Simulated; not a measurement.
The calculation used DFT PBE, scalar-relativistic, plane waves, PAW. Settings: cutoff 420 eV, Γ-centred meshes spaced at most about 0.3 Å⁻¹ (2π included), Gaussian smearing. No spin polarisation in the final relaxations.

Temperature and zero-point effects are left out. All come from trial cells, and lower structures may exist.

Question: Which of these relaxed structures of LiTaF₆ is the lowest in energy?
1.

```
Li Ta F
1.0
     5.13079    0.00000    0.00000
    -2.56540    4.44340    0.00000
     0.00000    0.00000    4.79551
Li Ta F
1 1 6
Direct
  0.00000 0.00000 0.00000
  0.66667 0.33333 0.50000
  0.95337 0.65089 0.73602
  0.69752 0.04662 0.73602
  0.34911 0.30248 0.73602
  0.69752 0.65089 0.26398
  0.95337 0.30248 0.26398
  0.34911 0.04662 0.26398
```

2.

```
Li Ta F
1.0
     5.42796    0.00000    0.00000
    -2.71398    4.70076    0.00000
     0.00000    0.00000    5.14783
Li Ta F
1 1 6
Direct
  0.66667 0.33333 0.00000
  0.33333 0.66667 0.50000
  0.49211 0.98422 0.73585
  0.49211 0.50789 0.73585
  0.01578 0.50789 0.73585
  0.49211 0.98422 0.26415
  0.49211 0.50789 0.26415
  0.01578 0.50789 0.26415
```

Answer: 1. It has space group P312 (No. 149); the next, 2, with space group P-6m2 (No. 187), lies 70 meV/atom higher. Counting F atoms around Li and Ta (those within 1.25 times the shortest such distance or 1.15 times the sum of covalent radii), the lowest and the next both have Li 6, Ta 6.

Spin–orbit coupling, which can matter for Ta, is left out. With atoms moved at random, P312 came back. Other cells relaxed within their symmetry can be saddle points; a later kick test found a lower structure for LiTaF6 P-6m2.

Some candidate types were left out of the draw beforehand, so a known form may be missing.

Of two of the runs behind this (PBE cell relaxation; inputs of 8 atoms), the shorter took 6.8 s of wall time and the longer 7.5 s, on 4 threads of Arm Neoverse V1 or Arm Neoverse V2. Launch command: `dft run input.yaml --threads 4 --pin off --max-ram 8192MiB --backend cpu --events-out ev --progress --plain --runs-dir out`. The hosts were shared, and the program was a development build.
